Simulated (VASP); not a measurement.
# NiO (F-43m) in VASP: notebook, part 2 of 2

VASP 6.6.1. The steps go on from the part before.

### Step 6. Single point, PBE

This run uses another cell than the first one: it holds 2 atoms, not 4.

Input file INCAR:

```
PREC = Accurate
ENCUT = 520
EDIFF = 1E-6
ISMEAR = 0
SIGMA = 0.05
LREAL = False
LASPH = True
NELM = 150
ALGO = Normal
ISIF = 2
LWAVE = False
LCHARG = False
GGA = PE
NBANDS = 15
```

Input file KPOINTS:

```
regular mesh
0
Gamma
  7 7 7
```

Input file POSCAR:

```
NiO
1.0
    0.0000000000      2.2835484600      2.2835484600
    2.2835484600      0.0000000000      2.2835484600
    2.2835484600      2.2835484600      0.0000000000
Ni O
1 1
Direct
    0.0000000000      0.0000000000      0.0000000000
    0.2500000000      0.2500000000      0.2500000000
```

Potentials or basis: VASP PAW PBE potentials, release 64 (Ni, O).

On the command line:

```
$ cat potpaw_PBE.64/Ni/POTCAR potpaw_PBE.64/O/POTCAR > POTCAR
$ mpirun -np 1 vasp_std > vasp.out
```

OUTCAR:

```text
PREC = Accurate
   ENCUT = 520
   EDIFF = 1E-6
   ISMEAR = 0
   LREAL = False
   LASPH = True
   NELM = 150
   ISIF = 2
   GGA = PE

 ion  position               nearest neighbor table
   1  0.000  0.000  0.000-   2 1.98   2 1.98   2 1.98   2 1.98
   2  0.250  0.250  0.250-   1 1.98   1 1.98   1 1.98   1 1.98

  LATTYP: Found a face centered cubic cell.
 ALAT       =     4.5670969200

  Lattice vectors:

 A1 = (   0.0000000000,   2.2835484600,   2.2835484600)
 A2 = (   2.2835484600,   0.0000000000,   2.2835484600)
 A3 = (   2.2835484600,   2.2835484600,   0.0000000000)

Analysis of symmetry for initial positions (statically):
=====================================================================
 Subroutine PRICEL returns:
 Original cell was already a primitive cell.

 Routine SETGRP: Setting up the symmetry group for a
 face centered cubic supercell.

 Subroutine GETGRP returns: Found 24 space group operations
 (whereof 24 operations were pure point group operations)
 out of a pool of 48 trial point group operations.

The static configuration has the point symmetry T_d .

Analysis of symmetry for dynamics (positions and initial velocities):
=====================================================================
 Subroutine PRICEL returns:
 Original cell was already a primitive cell.

 Routine SETGRP: Setting up the symmetry group for a
 face centered cubic supercell.

 Subroutine GETGRP returns: Found 24 space group operations
 (whereof 24 operations were pure point group operations)
 out of a pool of 48 trial point group operations.

The dynamic configuration has the point symmetry T_d .

 Subroutine INISYM returns: Found 24 space group operations
 (whereof 24 operations are pure point group operations),
 and found     1 'primitive' translations

----------------------------------------------------------------------------------------

                                     Primitive cell

  volume of cell :      23.8156

[... 113 lines left out ...]
   LRPA    =     F    only Hartree local field effects (RPA)
 non-spin polarized calculation
 Gauss-broadening in eV      SIGMA  =   0.05
  energy-cutoff  :      520.00
  volume of cell :       23.82
 maximum number of plane-waves:       654
   NGX = 13   NGY = 13   NGZ = 13

 number of electron      15.9999997 magnetization

 Free energy of the ion-electron system (eV)
  ---------------------------------------------------
  ext. energy  EPLUGINS =         0.00000000
  ---------------------------------------------------
  free energy    TOTEN  =       -11.37271368 eV

  energy without entropy =      -11.36880792  energy(sigma->0) =      -11.37076080

 E-fermi :   4.8544     XC(G=0): -10.9307

 val. band max:        4.8091251322   @ k =   0.2857   0.2857   0.0000
 cond. band min:       4.8670045462   @ k =   0.2857   0.2857   0.0000
 fundamental gap:      0.0578794141
 Fermi energy:         4.8544497524

 k-point     1 :       0.0000    0.0000    0.0000
  band No.  band energies     occupation
      1     -14.5860      2.00000
      2      -0.2793      2.00000
      3      -0.2793      2.00000
      4      -0.2793      2.00000
      5       3.4111      2.00000
      6       3.4111      2.00000
      7       5.3953      0.00000
      8       5.8181      0.00000
      9       5.8181      0.00000
     10       5.8181      0.00000
     11      18.9660      0.00000
     12      18.9660      0.00000
     13      18.9660      0.00000
     14      25.2896      0.00000
[... 329 lines left out ...]
      2      -0.9047      2.00000
      3      -0.4803      2.00000
      4       0.2036      2.00000
      5       2.9468      2.00000
      6       3.3926      2.00000
      7       3.7733      2.00000
      8       4.0607      2.00000
      9       4.7130      1.99994
     10      12.0941      0.00000
     11      14.1002      0.00000
     12      14.9677      0.00000
     13      17.3482      0.00000
     14      22.5626      0.00000
     15      26.1325      0.00000

------------------------ aborting loop because EDIFF is reached ----------------------------------------

  FORCE on cell =-STRESS in cart. coord.  units (eV):
  Direction    XX          YY          ZZ          XY          YZ          ZX
  --------------------------------------------------------------------------------------
  -------------------------------------------------------------------------------------
  Total       -1.7534384     -1.7534384     -1.7534384      0.0000000      0.0000000     -0.0000000
  in kB     -117.9615321   -117.9615321   -117.9615321      0.0000000      0.0000000     -0.0000000
  external PRESSURE =    -117.9615321 kB  Pullay stress =       0.0000000 kB

 VOLUME and BASIS-vectors are now :
 -----------------------------------------------------------------------------
  energy-cutoff  :      520.00
  volume of cell :       23.82
      direct lattice vectors                 reciprocal lattice vectors
     0.000000000  2.283548460  2.283548460    -0.218957473  0.218957473  0.218957473
     2.283548460  0.000000000  2.283548460     0.218957473 -0.218957473  0.218957473
     2.283548460  2.283548460  0.000000000     0.218957473  0.218957473 -0.218957473

 POSITION                                       TOTAL-FORCE (eV/Angst)
 -----------------------------------------------------------------------------------
      0.00000      0.00000      0.00000         0.000000     -0.000000     -0.000000
      1.14177      1.14177      1.14177        -0.000000      0.000000      0.000000
 -----------------------------------------------------------------------------------
    total drift:                                0.000000      0.000000      0.000000

  FREE ENERGIE OF THE ION-ELECTRON SYSTEM (eV)
  ---------------------------------------------------
  free  energy   TOTEN  =       -11.3727136796 eV

  energy  without entropy=      -11.3688079198  energy(sigma->0) =      -11.37076080
```

OSZICAR:

```text
N       E                     dE             d eps       ncg     rms          rms(c)
DAV:   1     0.877337366082E+02    0.87734E+02   -0.75870E+03   608   0.128E+03
DAV:   2    -0.892507998754E+01   -0.96659E+02   -0.85195E+02   684   0.259E+02
DAV:   3    -0.139908413776E+02   -0.50658E+01   -0.49538E+01   656   0.662E+01
DAV:   4    -0.140407181132E+02   -0.49877E-01   -0.49837E-01   768   0.662E+00
DAV:   5    -0.140419574240E+02   -0.12393E-02   -0.12393E-02   691   0.107E+00    0.140E+01
DAV:   6    -0.146255638310E+02   -0.58361E+00   -0.24581E+01   614   0.867E+01    0.203E+01
DAV:   7    -0.114093613876E+02    0.32162E+01   -0.13893E+01   649   0.818E+01    0.458E+00
DAV:   8    -0.113729657717E+02    0.36396E-01   -0.58641E-01   769   0.922E+00    0.154E+00
DAV:   9    -0.113729711277E+02   -0.53560E-05   -0.25714E-02   698   0.158E+00    0.304E-01
DAV:  10    -0.113733179581E+02   -0.34683E-03   -0.62669E-03   886   0.121E+00    0.218E-01
DAV:  11    -0.113728232406E+02    0.49472E-03   -0.66354E-04   907   0.370E-01    0.118E-01
DAV:  12    -0.113727137217E+02    0.10952E-03   -0.53515E-04   842   0.231E-01    0.188E-02
DAV:  13    -0.113727143330E+02   -0.61136E-06   -0.29309E-05   858   0.786E-02    0.977E-03
DAV:  14    -0.113727136796E+02    0.65342E-06   -0.10304E-06   560   0.145E-02
   1 F= -.11372714E+02 E0= -.11370761E+02  d E =-.390576E-02
```

stdout:

```text
POSCAR found type information on POSCAR NiO
 POSCAR found :  2 types and       2 ions
 scaLAPACK will be used
 LDA part: xc-table for (Slater+PW92), standard interpolation
 POSCAR, INCAR and KPOINTS ok, starting setup
 FFT: planning ... GRIDC
 FFT: planning ... GRID_SOFT
 FFT: planning ... GRID
 WAVECAR not read
 entering main loop
```

Run time: 5.3 s. Hardware: 1 thread of AMD EPYC 9R45 (Zen 5), shared host; peak memory 0.1 GiB.

What came out:

| Item | Value |
| --- | --- |
| Free energy | -11.3727 eV |
| Pressure | -11.8 GPa |
| Band gap on the k mesh | none (metal or under the smearing width) |

Caveat: the run has no spin polarisation; semilocal functionals often make such compounds metallic where correlation or magnetic order opens a gap, which also shifts bond lengths. With open d or f shells a metallic result of PBE can be an artefact of self-interaction; +U or a hybrid may open a gap.

### Step 7. Overview

| spin | fixed moment (μB) | gap on the mesh (eV) | pressure (GPa) | moment (μB) |
| --- | --- | --- | --- | --- |
| collinear, zero start | - | none | -11.9 | 0.00 |
| collinear, random start | - | none | -6.9 | 1.99 |
| collinear, ferromagnetic start | 2 | - | -7.0 | 2.00 |
| off | - | none | -11.8 | - |

Alike in all rows: task single point; level PBE; potentials or basis VASP PAW PBE potentials, release 64 (Ni, O); cell as given; k mesh 7 × 7 × 7; cutoff (eV) 520; smearing gaussian 0.05 eV.

Every run on the cell as given and a fine mesh finds a metal.

Caveats: semilocal functionals often make such compounds metallic where correlation or magnetic order opens a gap, which also shifts bond lengths (some runs); a cell with one magnetic atom can't hold antiferromagnetic order, which such compounds often take (some runs); the total moment is fixed, so each spin has its own Fermi level (some runs).

Absolute energies hang on the potentials; compare differences alone.
